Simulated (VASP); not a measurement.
# BeS: GW0 in imaginary time, energies updated in G on PBE

BeS, F-43m (no. 216), 2 atoms in the cell. PBE, GW; PAW potentials S_GW, Be_GW (PBE set).

GW scheme: evGW0 low-scaling; Iterations: 4; Orbital cutoff (eV): 300; Response cutoff (eV): 200; Empty bands, in units of the plane waves under the response cutoff: 1.5; Frequency points: 12.

## Input

INCAR.step1:
```
SYSTEM = BeS
PREC = Accurate
ENCUT = 300
ISMEAR = 0
SIGMA = 0.05
LASPH = .TRUE.
LREAL = .FALSE.
GGA = PE
ALGO = Normal
EDIFF = 1E-8
NELM = 150
LWAVE = .TRUE.
LCHARG = .FALSE.
```

INCAR.step2, as INCAR.step1 but for:
```
- ALGO = Normal
- NELM = 150
+ ALGO = Exact
+ NELM = 1
+ ISTART = 1
+ NBANDS = 276
+ LOPTICS = .TRUE.
```

INCAR.step3:
```
SYSTEM = BeS
PREC = Accurate
ENCUT = 300
ISMEAR = 0
SIGMA = 0.05
LASPH = .TRUE.
LREAL = .FALSE.
GGA = PE
ALGO = EVGW0R
NBANDS = 276
NBANDSGW = 8
ENCUTGW = 200
NOMEGA = 12
PRECFOCK = Fast
ISTART = 1
LWAVE = .FALSE.
LCHARG = .FALSE.
NELMGW = 4
MAXMEM = 1800
LFOCKSTD = .TRUE.
```

KPOINTS:
```
Automatic mesh
0
Gamma
  4 4 4
  0 0 0
```

POSCAR:
```
BeS
1.0
    0.0000000000      2.4250000000      2.4250000000
    2.4250000000      0.0000000000      2.4250000000
    2.4250000000      2.4250000000      0.0000000000
S Be
1 1
Direct
    0.7500000000      0.7500000000      0.7500000000
    0.0000000000      0.0000000000      0.0000000000
```

Commands (each step's output is kept before the next begins):
```
cat potpaw_PBE.64/S_GW/POTCAR potpaw_PBE.64/Be_GW/POTCAR > POTCAR
cp INCAR.step1 INCAR
mpirun -np 4 vasp_std > vasp.out
cp INCAR.step2 INCAR
mpirun -np 4 vasp_std > vasp.out
cp INCAR.step3 INCAR
mpirun -np 4 vasp_std > vasp.out
```

## Result

- Quasiparticle gap on the mesh (eV): 4.68
- Gap of the starting point on the mesh (eV): 3.10
- Quasiparticle gap at the zone centre (eV): 7.57
- Starting gap at the zone centre (eV): 5.65
- Correction of the gap between the band edges on the mesh (eV): 1.58
- Shift of the valence top (eV): -1.32
- Shift of the conduction bottom (eV): 0.27
- Z of the valence top at the zone centre: 0.79

Levels near the gap:

| k point | band | start (eV) | quasiparticle (eV) |
|---|---|---|---|
| 0 0 0 | 1 | -9.89 | -11.17 |
| 0 0 0 | 2 | 3.81 | 2.50 |
| 0 0 0 | 3 | 3.81 | 2.50 |
| 0 0 0 | 4 | 3.81 | 2.50 |
| 0 0 0 | 5 | 9.46 | 10.15 |
| 0 0 0 | 6 | 9.46 | 10.15 |
| 0 0 0 | 7 | 9.46 | 10.15 |
| 0 0 0 | 8 | 9.69 | 10.07 |
| 0.5 0.5 0 | 1 | -7.73 | -8.95 |
| 0.5 0.5 0 | 2 | -1.22 | -2.87 |
| 0.5 0.5 0 | 3 | 1.17 | -0.31 |
| 0.5 0.5 0 | 4 | 1.17 | -0.31 |
| 0.5 0.5 0 | 5 | 6.91 | 7.18 |
| 0.5 0.5 0 | 6 | 8.72 | 9.14 |
| 0.5 0.5 0 | 7 | 16.55 | 17.42 |
| 0.5 0.5 0 | 8 | 16.55 | 17.42 |

Gap by iteration:

| iteration | gap (eV) |
|---|---|
| 1 | 4.45 |
| 2 | 4.65 |
| 3 | 4.68 |
| 4 | 4.68 |

VASP 6.6.1 took 266 s on 4 cores (AMD EPYC 9R45 (Zen 5)), a shared host.
